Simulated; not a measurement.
An ordered 4-atom cell of LiLaO2 on the rocksalt lattice (R-3m) at its r2SCAN geometry, run at 4 levels of theory. Note: simulated data, non-magnetic, for a generated structure that need not be the stable one.

The LDA input:
```yaml
crystal:
  lattice:
    - [1.8155160969, 1.0481887073, 5.0388302671]
    - [-1.8155160969, 1.0481887073, 5.0388302671]
    - [0.0, -2.0963774145, 5.0388302671]
  atoms:
    - { symbol: Li, position: [1.0, 0.0, 0.0] }
    - { symbol: La, position: [0.5, 0.5, 0.5] }
    - { symbol: O, position: [0.247638685, 0.247638685, 0.247638685] }
    - { symbol: O, position: [0.752361315, 0.752361315, 0.752361315] }
kpoints:
  mp_grid: { grid: [8, 8, 8] }
  band_path:
    path:
      - [0.0, 0.0, 0.0]
      - [0.5, 0.5, 0.5]
      - [0.8044845013, 0.1955154987, 0.5]
      - [0.5, -0.1955154987, 0.1955154987]
      - [0.5, 0.0, 0.0]
      - [0.3477577494, -0.3477577494, 0.0]
      - [0.6522422506, 0.0, 0.3477577494]
      - [0.5, 0.0, 0.5]
      - [0.0, 0.0, 0.5]
      - [0.0, 0.5, 0.5]
      - [0.25, -0.375, -0.375]
    npoints: 1
hamiltonian:
  xc: lda
scf:
  occupations: { method: fixed }
  n_extra_bands: 5
output:
  forces: true
  stress: true
  eigenvalues: true
  write_density: true
  write_potential: true
  elf: true
  volumetric_format: npy
```

Main results, then, where recorded, the levels near the gap in eV from the Fermi energy (columns number the bands from 0), one row a point of the path (Γ, T, H₂, H₀, L, S₀, S₂, F, L, F, (1/4, -3/8, -3/8)):
```
Crystal: 4 atoms, lattice volume = 57.533 Å³
Symmetry: 12 space group operations
Space group: R-3m (ITA 166)
```
```
Basis set: ecut = 420 eV, 1109 PW (Γ), FFT grids on a1−a2, a2, −a2+a3
k-points: 65 of 512
SCF converged after 7 iterations
Free energy (F): -7393.973216 eV
Fermi energy:    7.037165 eV
--- Forces (eV/Å), atoms counted from 1 ---
  atom   1  Li      0.00000      0.00000      0.00000
  atom   2  La      0.00000      0.00000      0.00000
  atom   3  O       0.00000      0.00000    -0.34748
  atom   4  O       0.00000      0.00000      0.34748
--- Stress (GPa, compression-positive) ---
       -5.969215       0.000000       0.000000
        0.000000      -5.969215       0.000000
        0.000000       0.000000      -4.824617
  P = ⅓ Tr σ = -5.5877 GPa (-55.877 kbar)
```
```tsv
band_9	band_10	band_11	band_12	band_13	band_14	band_15
-2.247	-0.687	-0.687	-0.550	4.368	4.705	5.381
-1.900	-1.736	-0.770	-0.770	4.701	5.265	5.381
-1.694	-1.348	-0.456	-0.225	4.532	4.577	4.931
-1.694	-1.348	-0.456	-0.225	4.532	4.577	4.931
-2.084	-1.161	-0.262	0.000	4.358	5.041	5.101
-1.716	-1.053	-0.735	-0.216	4.512	4.692	4.857
-1.716	-1.053	-0.735	-0.216	4.512	4.692	4.857
-0.964	-0.949	-0.646	-0.588	3.943	4.988	5.064
-2.084	-1.161	-0.262	0.000	4.358	5.041	5.101
-0.964	-0.949	-0.646	-0.588	3.943	4.988	5.064
-1.766	-0.723	-0.685	-0.217	4.064	4.928	5.106
```

The LDA gap is indirect, 3.94 eV (L to F), below the direct gap of 4.28 eV at k = (1/4, -3/8, -3/8).

**Question.** In the first input these blocks are replaced (the band path and keys that only write files left aside):
```yaml
hamiltonian:
  xc: pbe
scf:
  occupations: { method: fixed }
  n_extra_bands: 10
magnetization:
  noncollinear: true
  spin_orbit: true
```
What comes out?

**Answer.**
```
Basis set: ecut = 420 eV, 1109 PW (Γ), FFT grids on a1−a3, a2−a3, a3
k-points: 65 of 512
SCF converged after 8 iterations
Free energy (F): -7600.521305 eV
Fermi energy:    7.442225 eV
--- Forces (eV/Å), atoms counted from 1 ---
  atom   1  Li      0.00000      0.00000      0.00000
  atom   2  La      0.00000      0.00000      0.00000
  atom   3  O       0.00000      0.00000      0.00471
  atom   4  O       0.00000      0.00000    -0.00471
--- Stress (GPa, compression-positive) ---
        1.084687       0.000000       0.000000
        0.000000       1.084687       0.000000
        0.000000       0.000000       1.116771
  P = ⅓ Tr σ = 1.0954 GPa (10.954 kbar)
```
```tsv
band_18	band_19	band_20	band_21	band_22	band_23	band_24	band_25	band_26	band_27	band_28	band_29	band_30	band_31
-2.259	-2.259	-0.751	-0.751	-0.677	-0.677	-0.568	-0.568	4.470	4.470	4.751	4.751	5.415	5.415
-1.890	-1.890	-1.736	-1.736	-0.836	-0.836	-0.756	-0.756	4.748	4.748	5.395	5.395	5.426	5.426
-1.712	-1.712	-1.355	-1.355	-0.488	-0.488	-0.235	-0.235	4.593	4.593	4.640	4.640	4.986	4.986
-1.712	-1.712	-1.355	-1.355	-0.488	-0.488	-0.235	-0.235	4.593	4.593	4.640	4.640	4.986	4.986
-2.069	-2.069	-1.192	-1.192	-0.320	-0.320	0.000	0.000	4.404	4.404	5.055	5.055	5.152	5.152
-1.725	-1.725	-1.080	-1.080	-0.740	-0.740	-0.235	-0.235	4.574	4.574	4.752	4.752	4.915	4.915
-1.725	-1.725	-1.080	-1.080	-0.740	-0.740	-0.235	-0.235	4.574	4.574	4.752	4.752	4.915	4.915
-0.994	-0.994	-0.993	-0.993	-0.698	-0.698	-0.550	-0.550	4.012	4.012	5.021	5.021	5.106	5.106
-2.069	-2.069	-1.192	-1.192	-0.320	-0.320	0.000	0.000	4.404	4.404	5.055	5.055	5.152	5.152
-0.994	-0.994	-0.993	-0.993	-0.698	-0.698	-0.550	-0.550	4.012	4.012	5.021	5.021	5.106	5.106
-1.785	-1.785	-0.795	-0.795	-0.672	-0.672	-0.234	-0.234	4.125	4.125	4.976	4.976	5.137	5.137
```
PBE+SOC gives an indirect gap of 4.01 eV, from L to F; the least direct gap is 4.36 eV at k = (1/4, -3/8, -3/8). The mean pressure is +1.10 GPa (compression positive), so PBE+SOC would enlarge the cell's volume.

**Question.** In the first input these blocks are replaced (the band path and keys that only write files left aside):
```yaml
hamiltonian:
  xc: r2scan
```
What comes out?

**Answer.**
```
Basis set: ecut = 500 eV, 1453 PW (Γ), FFT grids on a1−a3, a2−a3, a3
k-points: 65 of 512
SCF converged after 7 iterations
Free energy (F): -7613.063597 eV
Fermi energy:    7.141791 eV
--- Forces (eV/Å), atoms counted from 1 ---
  atom   1  Li      0.00000      0.00000      0.00000
  atom   2  La      0.00000      0.00000      0.00000
  atom   3  O       0.00000      0.00000    -0.00156
  atom   4  O       0.00000      0.00000      0.00156
--- Stress (GPa, compression-positive) ---
        0.012004       0.000000       0.000000
        0.000000       0.012004       0.000000
        0.000000       0.000000      -0.028323
  P = ⅓ Tr σ = -0.0014 GPa (-0.014 kbar)
```
```tsv
band_9	band_10	band_11	band_12	band_13	band_14	band_15
-2.285	-0.704	-0.704	-0.553	5.198	5.368	6.097
-1.886	-1.700	-0.795	-0.795	5.359	6.051	6.093
-1.712	-1.333	-0.454	-0.242	5.181	5.208	5.619
-1.712	-1.333	-0.454	-0.242	5.181	5.208	5.619
-2.066	-1.170	-0.275	0.000	4.904	5.750	5.817
-1.739	-1.036	-0.732	-0.231	5.148	5.358	5.523
-1.739	-1.036	-0.732	-0.231	5.148	5.358	5.523
-0.995	-0.928	-0.654	-0.591	4.485	5.701	5.781
-2.066	-1.170	-0.275	0.000	4.904	5.750	5.817
-0.995	-0.928	-0.654	-0.591	4.485	5.701	5.781
-1.807	-0.724	-0.695	-0.223	4.614	5.608	5.815
```
With r2SCAN the valence top lies at L and the conduction bottom at F, 4.49 eV higher; the smallest vertical gap, at k = (1/4, -3/8, -3/8), is 4.84 eV. The mean stress is close to zero (0.00 GPa).

**Question.** In the first input these blocks are replaced (the band path and keys that only write files left aside):
```yaml
kpoints:
  mp_grid: { grid: [6, 6, 6] }
hamiltonian:
  xc: r2scanh
```
What comes out?

**Answer.**
```
Basis set: ecut = 500 eV, 1453 PW (Γ), FFT grids on a1−a3, a2−a3, a3
k-points: 32 of 216
hybrid outer 1: dexx = +1.345e-3 eV, tail = 1.34e-6 eV
hybrid outer 2: dexx = +3.055e-8 eV, tail = 5.73e-9 eV, Δε = 6.53e-4 eV, ΔF = 2.01e-3 eV/Å
hybrid SCF converged: 2 outer / 10 inner (+4 warm-up)
Free energy (F): -7612.641650 eV
Fermi energy:    6.634549 eV
--- Forces (eV/Å), atoms counted from 1 ---
  atom   1  Li      0.00000      0.00000      0.00000
  atom   2  La      0.00000      0.00000      0.00000
  atom   3  O       0.00000      0.00000    -0.05289
  atom   4  O       0.00000      0.00000      0.05289
--- Stress (GPa, compression-positive) ---
       -0.603667       0.000000       0.000000
        0.000000      -0.603667       0.000000
        0.000000       0.000000      -0.455829
  P = ⅓ Tr σ = -0.5544 GPa (-5.544 kbar)
```
```tsv
band_9	band_10	band_11	band_12	band_13	band_14	band_15
-2.369	-0.711	-0.711	-0.550	5.952	6.644	7.137
-1.936	-1.759	-0.807	-0.807	6.672	6.845	7.179
-1.770	-1.377	-0.466	-0.246	6.153	6.221	6.805
-1.770	-1.377	-0.466	-0.246	6.153	6.221	6.805
-2.129	-1.206	-0.277	0.000	5.701	7.074	7.220
-1.796	-1.071	-0.755	-0.235	6.122	6.423	6.647
-1.796	-1.071	-0.755	-0.235	6.122	6.423	6.647
-1.023	-0.951	-0.670	-0.608	5.261	7.011	7.174
-2.129	-1.206	-0.277	0.000	5.701	7.074	7.220
-1.023	-0.951	-0.670	-0.608	5.261	7.011	7.174
-1.871	-0.734	-0.713	-0.231	5.430	6.758	7.191
```
The r2SCANh gap is indirect, 5.26 eV (L to F), below the direct gap of 5.66 eV at k = (1/4, -3/8, -3/8). With the atoms held, the mean pressure is -0.6 GPa (compression positive). (The program warns that its thresholds are loose for a hybrid's stress.)

Small level splittings and stresses of the hybrids carry the error of their coarser meshes.

Totals of different functionals, or with and without spin-orbit coupling, can't be compared.

Only the levels marked +SOC include spin-orbit coupling.

Time and hardware: 7 timed runs behind this (inputs of 4 atoms) took 3.5 s to 5 min of wall time each (median 21 s), on 2 threads of Arm Neoverse V1. For example: LDA single point, 3.5 s; PBE band structure, 3.9 s; r2SCAN single point, 7.4 s; r2SCAN relaxation, 21 s; PBE relaxation, 26 s; r2SCANh single point, 5 min. Launch command: `dft run input.yaml --threads 2 --pin off --max-ram 2211MiB --backend cpu --events-out ev --progress --plain --runs-dir out`. Each time covers all that its run computed. The hosts were shared with other jobs. The program was a development build.
